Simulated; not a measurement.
These are results of DFT PBE, scalar-relativistic, plane waves, PAW, not measurements. All cells share a 420 eV cutoff and Γ-centred k meshes spaced about 0.3 Å⁻¹ or finer (0.25 for metals, 2π included). Collinear spin in cells that started with moments and kept them past the coarse steps, no spin elsewhere.

Temperature and zero-point effects are left out. All come from trial cells, and lower structures may exist.

Question: Which of these relaxed structures of Yb2ReS4 is the lowest in energy?
A.

```cif
data_structure
_symmetry_space_group_name_H-M 'Cmmm'
_symmetry_Int_Tables_number 65
_cell_length_a 7.9387
_cell_length_b 10.6709
_cell_length_c 3.7408
_cell_angle_alpha 90.000
_cell_angle_beta 90.000
_cell_angle_gamma 90.000
_cell_volume 316.90
loop_
_atom_site_label
_atom_site_type_symbol
_atom_site_symmetry_multiplicity
_atom_site_Wyckoff_symbol
_atom_site_fract_x
_atom_site_fract_y
_atom_site_fract_z
_atom_site_occupancy
Yb1 Yb 4 f 0.25000 0.75000 0.50000 1
Re1 Re 2 a 0.00000 0.00000 0.00000 1
S1 S 4 h 0.79437 0.00000 0.50000 1
S2 S 4 i 0.50000 0.73473 0.00000 1
```

B.

```cif
data_structure
_symmetry_space_group_name_H-M 'I4/mmm'
_symmetry_Int_Tables_number 139
_cell_length_a 6.5471
_cell_length_b 6.5471
_cell_length_c 7.2188
_cell_angle_alpha 90.000
_cell_angle_beta 90.000
_cell_angle_gamma 90.000
_cell_volume 309.43
loop_
_atom_site_label
_atom_site_type_symbol
_atom_site_symmetry_multiplicity
_atom_site_Wyckoff_symbol
_atom_site_fract_x
_atom_site_fract_y
_atom_site_fract_z
_atom_site_occupancy
Yb1 Yb 4 d 0.00000 0.50000 0.25000 1
Re1 Re 2 a 0.00000 0.00000 0.00000 1
S1 S 8 h 0.24905 0.24905 0.00000 1
```

Answer: A. It has space group Cmmm (No. 65); the next, B, with space group I4/mmm (No. 139), lies 0.31 eV/atom higher. Largest moments: A 1.3 μB, B 0.7 μB. Counting S atoms around Re and Yb (those within 1.25 times the shortest such distance or 1.15 times the sum of covalent radii), the lowest has Yb 6, Re 6 and the next has Yb 8, Re 4.

These runs have no spin–orbit coupling, which can matter for Re. The 4f shell of Yb is treated without a Hubbard U. The magnetic state reached may not be the lowest. Cells relaxed within their symmetry can be saddle points. Some candidate types were left out of the draw beforehand, so a known form may be missing.

Timing: 4 of the runs behind this (PBE cell relaxation; inputs of 7 atoms) took 3.3 to 16 min of wall time each, on one thread of Intel Xeon at 2.5 GHz (Skylake/Cascade Lake). Launch command: `dft run input.yaml --threads 1 --pin off --max-ram 2560MiB --backend cpu --events-out ev --progress --plain --runs-dir out`. The hosts were shared, so the times are rough. The program was a development build.
